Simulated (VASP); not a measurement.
Write the native input for VASP 6.6.1 that does the following.

| Quantity | Value |
| --- | --- |
| Task | single point |
| Functional | PBE |
| Potentials or basis | VASP PAW PBE potentials, release 64 (Co, O) |
| Cutoff | 520 eV |
| k mesh | 8 × 8 × 7 |
| Occupations | gaussian, width 0.05 eV |
| Spin | no spin polarisation |
| Further INCAR settings | ALGO = Normal; EDIFF = 1e-06; NBANDS = 14 |

The structure of CoO lies in POSCAR:

```
CoO
1.0
    2.8562992300      0.0000000000      0.0000000000
   -1.4281496100      2.4736276900      0.0000000000
    0.0000000000      0.0000000000      2.7876065300
Co O
1 1
Direct
    0.0000000000      0.0000000000      0.0000000000
    0.6666666667      0.3333333333      0.5000000000
```

Measurements of this composition are mostly on another form, of space group No. 225.

These files were run (other wordings do the same):

INCAR

```
SYSTEM = CoO
ALGO = Normal ; EDIFF = 1E-6
ENCUT = 520 ; GGA = PE
ISIF = 2 ; ISMEAR = 0
LASPH = .True. ; LCHARG = .False.
LREAL = .False. ; LWAVE = .False.
NBANDS = 14 ; NELM = 120
PREC = Accurate ; SIGMA = 0.05
```

KPOINTS

```
k-points
0
Gamma
  8 8 7
  0 0 0
```

Potentials or basis: VASP PAW PBE potentials, release 64 (Co, O).

Command:

```bash
$ cat potpaw_PBE.64/Co/POTCAR potpaw_PBE.64/O/POTCAR > POTCAR
$ mpirun -np 1 vasp_std > vasp.out
```

It gave:

```
Pressure               : -19.3 GPa
Band gap on the k mesh : none (metal or under the smearing width)
```

Caveat: so large a pressure means that the cell lies far from this level's equilibrium, or that cutoff or potentials fall short; an odd number of electrons without spin polarisation forces a metal; a magnetic or distorted state may lie lower; the run has no spin polarisation; semilocal functionals often make such compounds metallic where correlation or magnetic order opens a gap, which also shifts bond lengths.

It took 7.4 s on 1 thread of Intel(R) Xeon(R) Platinum 8488C (Sapphire Rapids), with other jobs on the host, peak memory 0.13 GiB.
